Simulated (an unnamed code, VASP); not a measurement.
## PtS in VASP and in the unnamed code

INCAR

```
SYSTEM = PtS
PREC = Accurate
ENCUT = 520
EDIFF = 1E-6
ISMEAR = -1
SIGMA = 0.03
LREAL = .FALSE.
LASPH = .TRUE.
NELM = 100
ALGO = Normal
ISIF = 2
LWAVE = .FALSE.
LCHARG = .FALSE.
GGA = PE
NBANDS = 15
```

Contents of KPOINTS:

```
regular mesh
0
G
  12 12 12
  0 0 0
```

File POSCAR:

```
PtS
1.0
    0.0000000000      2.7480337749      2.7074224384
    2.7480337749      0.0000000000      2.7074224384
    2.7480337749      2.7480337749      0.0000000000
Pt S
1 1
Direct
    0.0000000000      0.0000000000      0.0000000000
    0.2500000000      0.2500000000      0.2500000000
```

Input for the unnamed code:

```yaml
crystal:
  lattice:
    - [0.0, 2.7480337749, 2.7074224384]
    - [2.7480337749, 0.0, 2.7074224384]
    - [2.7480337749, 2.7480337749, 0.0]
  atoms:
    - { symbol: Pt, position: [0.0, 0.0, 0.0] }
    - { symbol: S, position: [0.25, 0.25, 0.25] }
kpoints:
  mp_grid: { grid: [12, 12, 12] }
scf:
  occupations: { method: fermi_dirac, width: 0.03 }
hamiltonian:
  xc: pbe
  pseudopotentials: { kind: all_electron, lapw: { basis_error: 0.0005 } }
output:
  forces: true
  stress: true
  eigenvalues: true
```

Change from the starting cell: x and y stretched by +1.5 %, z held.

Alike in both runs: task single point; functional PBE; k mesh 12 × 12 × 12; occupations fermi-dirac, width 0.03 eV; no spin polarisation.

|  | VASP | unnamed code |
| --- | --- | --- |
| version | VASP 6.6.1 | unnamed code |
| potentials or method | VASP PAW PBE potentials, release 64 (Pt, S) | all-electron LAPW, scalar-relativistic |
| plane-wave cutoff (eV) | 520 | see its input |

The unnamed code gave:

```
pressure (GPa)                                  : -3.1
largest component of the traceless stress (GPa) : 0.08
```

Task: What did VASP give for the same quantities?

Result: Pressure (GPa): -3.3; largest component of the traceless stress (GPa): 0.08.

The unnamed code ran all-electron here, so the differences hold the error of VASP's frozen core and of both bases.

Spin-orbit coupling is left out, which matters for the levels of Pt.

Time and hardware:

|  | VASP | unnamed code |
| --- | --- | --- |
| wall time | not given | 110 s |
| run on | 1 core | 1 thread |
| processor | Intel Xeon 6975P-C (Granite Rapids) | not recorded |
| launch command | `mpirun -np 1 vasp_std > vasp.out` | `dft run input.yaml --threads 1 --pin off --max-ram 2048MiB --backend cpu --events-out ev --progress --plain --runs-dir out` |

Each run was timed once on a host shared with other jobs, which can slow it. A run may also have computed things that aren't shown. The unnamed code was a development build. These times show the scale of the cost.
